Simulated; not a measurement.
**ThAs (zincblende): equation of state and elastic constants**

An exercise on one series of results from a longer session: the logs are not shown, and one member is left open.

Computed with an electronic-structure code (DFT r²SCAN, scalar-relativistic, plane waves, PAW, unless a step's input says otherwise).

## The system as given

The structure is cubic, space group F-43m (No. 216). Conventional cell: a = 6.624 Å, b = 6.624 Å, c = 6.624 Å, α = 90.00°, β = 90.00°, γ = 90.00°. Th (site symmetry -43m) has 4 As at 2.87 Å as nearest neighbours. As (site symmetry -43m) has 4 Th at 2.87 Å as nearest neighbours.

As a file:

```
CELL_PARAMETERS angstrom
0.00000 3.31176 3.31176
3.31176 0.00000 3.31176
3.31176 3.31176 0.00000
ATOMIC_POSITIONS crystal
Th 0.00000 0.00000 0.00000
As 0.25000 0.25000 0.25000
```

An earlier run at r²SCAN left this cell at 36.322 Å³/atom and -0.07 GPa (10×10×10 mesh).

Volume factors to run: 0.980, 1.020, 0.960, 1.040, 1.070.

The first run:

Input file input.yaml:

```yaml
crystal:
  lattice:
    - [0.0, 3.2895303257, 3.2895303257]
    - [3.2895303257, 0.0, 3.2895303257]
    - [3.2895303257, 3.2895303257, 0.0]
  atoms:
    - { symbol: Th, position: [0.0, 0.0, 0.0] }
    - { symbol: As, position: [0.25, 0.25, 0.25] }
basis:
  ecutwfc: 500
  ecutrho_ratio: 4
kpoints:
  mp_grid: { grid: [10, 10, 10] }
hamiltonian:
  xc: r2scan
scf:
  occupations: { method: gaussian, width: 0.05 }
output:
  forces: true
  stress: true
  eigenvalues: true
```

Among the steps run: Scaling the volume by 0.980; Volume × 1.020; Volume × 0.960; Scaling the volume by 1.040; Scaling the volume by 1.070.

One table of the session follows, with a row left open; its other results are not shown here.

It belongs to the step «Energy and pressure against volume». 

```
volume (Å³/atom)  energy (meV/atom)  pressure (GPa)
          34.870              11.83            2.78
          35.596               2.68            1.29
          36.322               0.00           -0.07
          37.049               3.14           -1.29
          37.775                  ?               ?
          38.865              32.98           -3.87
```

Q: Estimate the row for volume (Å³/atom) = 37.775 from the others.

Worked estimate for «energy (meV/atom)». A straight line through the neighbours (37.049, 3.14) and (38.865, 32.98) gives 3.14 + (32.98 − 3.14) × (37.775 − 37.049) / (38.865 − 37.049) = 15.07; a parabola fitted to 3 rows on both sides gives 11.30.

**Answer.** energy (meV/atom): 11.55; pressure (GPa): -2.40. In «energy (meV/atom)» the line misses by +3.52 and the parabola by -0.25.

Wall times with 2 atoms in the input, where recorded: r2SCAN single point (6 runs), 20 to 83 s each; r2SCAN elastic-constant run, 8 min. They ran on 2 threads (processor not recorded). Each time covers all that its run computed. The program was a development build.
